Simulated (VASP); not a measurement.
# Ti: nudged elastic band

Ti, slab, 28 atoms in the cell. PBEsol, nudged elastic band; PAW potentials Ti_sv (PBE set).

Path: a Ti adatom on Ti(100) takes the place of a surface atom, which moves up to the diagonal hollow site; Moving images: 1.

## Input

INCAR.step1:
```
SYSTEM = Ti
  ALGO = Normal
  EDIFF = 1E-6
  EDIFFG = -0.02
  ENCUT = 300
  GGA = PS
  IBRION = 2
  ISIF = 2
  ISMEAR = 1
  KPAR = 2
  LASPH = .True.
  LCHARG = .False.
  LREAL = .False.
  LWAVE = .False.
  NELM = 100
  NSW = 100
  POTIM = 0.5
  PREC = Normal
  SIGMA = 0.1
```

INCAR.step3, as INCAR.step1 but for:
```
- EDIFFG = -0.02
- IBRION = 2
- ISIF = 2
- NSW = 100
- POTIM = 0.5
+ EDIFFG = -0.05
+ IBRION = 1
+ IMAGES = 1
+ NSW = 200
+ POTIM = 0.3
+ SPRING = -5
```

KPOINTS:
```
k-points
0
Gamma
  2 2 1
```

00/POSCAR:
```
Ti
1.0
    8.6125605949      0.0000000000      0.0000000000
    0.0000000000      8.6125605949      0.0000000000
    0.0000000000      0.0000000000     19.2300000000
Ti
28
Selective dynamics
Direct
    0.0000000000      0.0000000000      0.3120124805  F F F
    0.3333333333      0.0000000000      0.3120124805  F F F
    0.6666666667      0.0000000000      0.3120124805  F F F
    0.0000000000      0.3333333333      0.3120124805  F F F
    0.3333333333      0.3333333333      0.3120124805  F F F
    0.6666666667      0.3333333333      0.3120124805  F F F
    0.0000000000      0.6666666667      0.3120124805  F F F
    0.3333333333      0.6666666667      0.3120124805  F F F
    0.6666666667      0.6666666667      0.3120124805  F F F
    0.1666666667      0.1666666667      0.4158578106  T T T
    0.4997149883      0.1666666667      0.4068176009  T T T
    0.8336183450      0.1666666667      0.4068176009  T T T
    0.1666666667      0.4997149883      0.4068176009  T T T
    0.5024264215      0.5024264215      0.4094389388  T T T
    0.8309069118      0.5024264215      0.4094389388  T T T
    0.1666666667      0.8336183450      0.4068176009  T T T
    0.5024264215      0.8309069118      0.4094389388  T T T
    0.8309069118      0.8309069118      0.4094389388  T T T
    0.9914186104      0.9914186104      0.5083340420  T T T
    0.3419147229      0.9914186104      0.5083340420  T T T
    0.6666666667      0.0015620649      0.5061748779  T T T
    0.9914186104      0.3419147229      0.5083340420  T T T
    0.3419147229      0.3419147229      0.5083340420  T T T
    0.6666666667      0.3317712684      0.5061748779  T T T
    0.0015620649      0.6666666667      0.5061748779  T T T
    0.3317712684      0.6666666667      0.5061748779  T T T
    0.6666666667      0.6666666667      0.5109443799  T T T
    0.1666666667      0.1666666667      0.5737775767  T T T
```

01/POSCAR:
```
Ti
1.0
    8.6125605949      0.0000000000      0.0000000000
    0.0000000000      8.6125605949      0.0000000000
    0.0000000000      0.0000000000     19.2300000000
Ti
28
Selective dynamics
Direct
    0.0000000000      0.0000000000      0.3120124805  F F F
    0.3333333333      0.0000000000      0.3120124805  F F F
    0.6666666667      0.0000000000      0.3120124805  F F F
    0.0000000000      0.3333333333      0.3120124805  F F F
    0.3333333333      0.3333333333      0.3120124805  F F F
    0.6666666667      0.3333333333      0.3120124805  F F F
    0.0000000000      0.6666666667      0.3120124805  F F F
    0.3333333333      0.6666666667      0.3120124805  F F F
    0.6666666667      0.6666666667      0.3120124805  F F F
    0.1648931545      0.1648931545      0.4116533443  T T T
    0.5000895151      0.1665822887      0.4066087002  T T T
    0.8346110728      0.1652351849      0.4079422076  T T T
    0.1665822887      0.5000895151      0.4066087002  T T T
    0.5017700887      0.5017700887      0.4116552446  T T T
    0.8320543404      0.5014304149      0.4079410105  T T T
    0.1652351849      0.8346110728      0.4079422076  T T T
    0.5014304149      0.8320543404      0.4079410105  T T T
    0.8333740437      0.8333740437      0.4093655455  T T T
    0.9951830522      0.9951830522      0.5095505089  T T T
    0.3400022677      0.9914506887      0.5065827811  T T T
    0.6662507122      0.0004122267      0.5061289613  T T T
    0.9914506887      0.3400022677      0.5065827811  T T T
    0.4245429244      0.4245429244      0.5444946974  T T T
    0.6752142692      0.3266706004      0.5065842477  T T T
    0.0004122267      0.6662507122      0.5061289613  T T T
    0.3266706004      0.6752142692      0.5065842477  T T T
    0.6714829149      0.6714829149      0.5095450785  T T T
    0.2421246891      0.2421246891      0.5444890603  T T T
```

02/POSCAR:
```
Ti
1.0
    8.6125605949      0.0000000000      0.0000000000
    0.0000000000      8.6125605949      0.0000000000
    0.0000000000      0.0000000000     19.2300000000
Ti
28
Selective dynamics
Direct
    0.0000000000      0.0000000000      0.3120124805  F F F
    0.3333333333      0.0000000000      0.3120124805  F F F
    0.6666666667      0.0000000000      0.3120124805  F F F
    0.0000000000      0.3333333333      0.3120124805  F F F
    0.3333333333      0.3333333333      0.3120124805  F F F
    0.6666666667      0.3333333333      0.3120124805  F F F
    0.0000000000      0.6666666667      0.3120124805  F F F
    0.3333333333      0.6666666667      0.3120124805  F F F
    0.6666666667      0.6666666667      0.3120124805  F F F
    0.1642324425      0.1642324425      0.4094360322  T T T
    0.5000000000      0.1669620944      0.4068122625  T T T
    0.8357675575      0.1642324425      0.4094360322  T T T
    0.1669620944      0.5000000000      0.4068122625  T T T
    0.5000000000      0.5000000000      0.4158582293  T T T
    0.8330379056      0.5000000000      0.4068122625  T T T
    0.1642324425      0.8357675575      0.4094360322  T T T
    0.5000000000      0.8330379056      0.4068122625  T T T
    0.8357675575      0.8357675575      0.4094360322  T T T
    1.0000000000      1.0000000000      0.5109459314  T T T
    0.3349029791      1.0000000000      0.5061644207  T T T
    0.6650970209      0.0000000000      0.5061644207  T T T
    1.0000000000      0.3349029791      0.5061644207  T T T
    0.5000000000      0.5000000000      0.5737816512  T T T
    0.6752434141      0.3247565859      0.5083268302  T T T
    0.0000000000      0.6650970209      0.5061644207  T T T
    0.3247565859      0.6752434141      0.5083268302  T T T
    0.6752434141      0.6752434141      0.5083268302  T T T
    0.3247565859      0.3247565859      0.5083268302  T T T
```

POSCAR.step1:
```
Ti
1.0
    8.6125605949      0.0000000000      0.0000000000
    0.0000000000      8.6125605949      0.0000000000
    0.0000000000      0.0000000000     19.2300000000
Ti
28
Selective dynamics
Direct
    0.0000000000      0.0000000000      0.3120124805  F F F
    0.3333333333      0.0000000000      0.3120124805  F F F
    0.6666666667      0.0000000000      0.3120124805  F F F
    0.0000000000      0.3333333333      0.3120124805  F F F
    0.3333333333      0.3333333333      0.3120124805  F F F
    0.6666666667      0.3333333333      0.3120124805  F F F
    0.0000000000      0.6666666667      0.3120124805  F F F
    0.3333333333      0.6666666667      0.3120124805  F F F
    0.6666666667      0.6666666667      0.3120124805  F F F
    0.1666666667      0.1666666667      0.4175767031  T T T
    0.5000000000      0.1666666667      0.4175767031  T T T
    0.8333333333      0.1666666667      0.4175767031  T T T
    0.1666666667      0.5000000000      0.4175767031  T T T
    0.5000000000      0.5000000000      0.4175767031  T T T
    0.8333333333      0.5000000000      0.4175767031  T T T
    0.1666666667      0.8333333333      0.4175767031  T T T
    0.5000000000      0.8333333333      0.4175767031  T T T
    0.8333333333      0.8333333333      0.4175767031  T T T
    0.0000000000      0.0000000000      0.5231409256  T T T
    0.3333333333      0.0000000000      0.5231409256  T T T
    0.6666666667      0.0000000000      0.5231409256  T T T
    0.0000000000      0.3333333333      0.5231409256  T T T
    0.3333333333      0.3333333333      0.5231409256  T T T
    0.6666666667      0.3333333333      0.5231409256  T T T
    0.0000000000      0.6666666667      0.5231409256  T T T
    0.3333333333      0.6666666667      0.5231409256  T T T
    0.6666666667      0.6666666667      0.5231409256  T T T
    0.1666666667      0.1666666667      0.6474421711  T T T
```

POSCAR.step2:
```
Ti
1.0
    8.6125605949      0.0000000000      0.0000000000
    0.0000000000      8.6125605949      0.0000000000
    0.0000000000      0.0000000000     19.2300000000
Ti
28
Selective dynamics
Direct
    0.0000000000      0.0000000000      0.3120124805  F F F
    0.3333333333      0.0000000000      0.3120124805  F F F
    0.6666666667      0.0000000000      0.3120124805  F F F
    0.0000000000      0.3333333333      0.3120124805  F F F
    0.3333333333      0.3333333333      0.3120124805  F F F
    0.6666666667      0.3333333333      0.3120124805  F F F
    0.0000000000      0.6666666667      0.3120124805  F F F
    0.3333333333      0.6666666667      0.3120124805  F F F
    0.6666666667      0.6666666667      0.3120124805  F F F
    0.1666666667      0.1666666667      0.4175767031  T T T
    0.5000000000      0.1666666667      0.4175767031  T T T
    0.8333333333      0.1666666667      0.4175767031  T T T
    0.1666666667      0.5000000000      0.4175767031  T T T
    0.5000000000      0.5000000000      0.4175767031  T T T
    0.8333333333      0.5000000000      0.4175767031  T T T
    0.1666666667      0.8333333333      0.4175767031  T T T
    0.5000000000      0.8333333333      0.4175767031  T T T
    0.8333333333      0.8333333333      0.4175767031  T T T
    0.0000000000      0.0000000000      0.5231409256  T T T
    0.3333333333      0.0000000000      0.5231409256  T T T
    0.6666666667      0.0000000000      0.5231409256  T T T
    0.0000000000      0.3333333333      0.5231409256  T T T
    0.5000000000      0.5000000000      0.6474421711  T T T
    0.6666666667      0.3333333333      0.5231409256  T T T
    0.0000000000      0.6666666667      0.5231409256  T T T
    0.3333333333      0.6666666667      0.5231409256  T T T
    0.6666666667      0.6666666667      0.5231409256  T T T
    0.3333333333      0.3333333333      0.5231409256  T T T
```

Commands (each step's output is kept before the next begins):
```
cat potpaw_PBE.64/Ti_sv/POTCAR > POTCAR
cp INCAR.step1 INCAR
cp POSCAR.step1 POSCAR
mpirun -np 8 vasp_std > vasp.out
cp POSCAR.step2 POSCAR
mpirun -np 8 vasp_std > vasp.out
# 00 and 02 hold the relaxed ends; the images between are interpolated (pair-distance (IDPP))
cp INCAR.step3 INCAR
mpirun -np 8 vasp_std > vasp.out
```

## Result

- Barrier (eV): 1.071
- Barrier of the reverse step (eV): 1.071
- Energy of the second end over the first (eV): 0.000
- Top of the path (share of its length): 0.50
- Length of the path (Å): 3.49
- Steps of the band: 9
- Ionic steps, all stages: 57
- Electronic steps, all stages: 1260

Energy along the relaxed band:

| Image | Distance along the path (Å) | Energy above the first end (eV) | Slope along the path (eV/Å) | Largest force across the path (eV/Å) |
|---|---|---|---|---|
| 0 | 0.000 | 0.000 | relaxed end |  |
| 1 | 1.745 | 1.071 | -0.000 | 0.049 |
| 2 | 3.490 | 0.000 | relaxed end |  |

The slab is face-centred cubic Ti(100), which isn't the element's stable structure, in-plane cell 8.61 × 8.61 Å, with 2 × 2 k points.

The two ends have the same energy within 0.01 eV.

Limits: the slab is thin and the surface cell small, so the value carries both errors; a single image in the middle can't show two humps with a dip between them, and says nothing of the springs.

VASP 6.6.1 took 6663 s on 8 cores (Intel Xeon 6975P-C (Granite Rapids)), a shared host.
